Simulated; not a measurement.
A run on SnS built on the zincblende prototype left the output below. The geometry is the r2SCAN minimum.

Structure:
```xyz
2
Lattice="0.0000 3.2401 3.2401 3.2401 0.0000 3.2401 3.2401 3.2401 0.0000" Properties=species:S:1:pos:R:3 pbc="T T T"
Sn    0.0000    0.0000    0.0000
S     1.6201    1.6201    1.6201
```

Output, abridged:
```
scf.n_extra_bands = 4 over 10 filled bands (N_el = 20.0): the run solves 14 bands
Pseudopotential: Sn, paw, valence charge 14, recommended cutoff 420 eV
Pseudopotential: S, paw, valence charge 6, recommended cutoff 420 eV
Crystal: 2 atoms, lattice volume = 68.033 Å³
Basis set: ecut = 420 eV, 1363 PW (Γ)
Symmetry: 24 space group operations
Space group: F-43m (ITA 216)
k-points: 29 of 512 (time reversal used)
preconditioner: auto → none  [insulator: Δε(μ)=0.129 eV  σ=0.020 eV  ℏωp=14.2 eV]
NSCF: frozen V_eff on 62 k-points
Free energy (F): -6926.624854 eV
Internal energy: -6926.624670 eV  (E = F + TS)
E sigma→0 (E₀):  -6926.624762 eV
Entropy (-TS):   -0.000184 eV (-0.092 meV/atom)
Fermi energy:    5.178019 eV
--- Forces (eV/Å), atoms counted from 1 ---
  atom   1  Sn      0.00000      0.00000      0.00000
  atom   2  S       0.00000      0.00000      0.00000
--- Stress (GPa, compression-positive) ---
        0.782306       0.000000       0.000000
        0.000000       0.782306       0.000000
        0.000000       0.000000       0.782306
  P = ⅓ Tr σ = 0.7823 GPa (7.823 kbar)
--- Band table (eV; the first three rows and the last of 29) ---
  k-point 0: bands = […, -16.5734, -8.0295, 0.1485, 2.6300, 2.6300, 2.6300, 6.8889, 6.8889, 6.8889, 10.5700]
  k-point 1: bands = […, -16.5734, -7.9577, -0.2798, 2.5457, 2.5457, 2.8713, 6.8258, 7.0403, 7.0403, 11.1876]
  k-point 2: bands = […, -16.5730, -7.7700, -1.0912, 2.3634, 2.3634, 3.0966, 7.1179, 7.3416, 7.3416, 11.9142]
  k-point 28: bands = […, -16.5715, -7.2461, -2.2734, 1.1553, 1.2339, 5.1215, 7.1062, 7.1968, 9.4070, 10.4530]
```

**Question.** Write the input file that gave this output, leaving the band path aside.

**Answer.**
```yaml
crystal:
  # lattice and atoms as above
kpoints:
  mp_grid: { grid: [8, 8, 8] }
hamiltonian:
  xc: pbe
scf:
  occupations: { method: fermi_dirac, width: 0.02 }
  n_extra_bands: 4
output:
  forces: true
  stress: true
  eigenvalues: true
```
The compression on the r2SCAN cell fits PBE, which tends to larger cells. A single point prints forces and stress when the output block asks for them. The lines shown narrow the functional down without fixing it; this is the one that was run. Keys that aren't typed take their defaults; thresholds and the kind of smearing can't be read off these lines.

The PBE gap is indirect, 0.10 eV (W to X), below the direct gap of 0.70 eV at X.

Command: `dft run input.yaml --threads 2 --pin off --max-ram 2211MiB --backend cpu --events-out ev --progress --plain --runs-dir out`. Wall time 2.6 s on 2 threads of Arm Neoverse V2 (shared host), load about 0.3 per core; peak host memory 0.34 GiB.

These are computed values for a spin-unpolarised cell that may be hypothetical; none is a measurement.

Spin-orbit coupling is left out.

Gaps or overlaps of about a tenth of an eV are at the limit of these meshes: between the points read a gap can be smaller or closed.
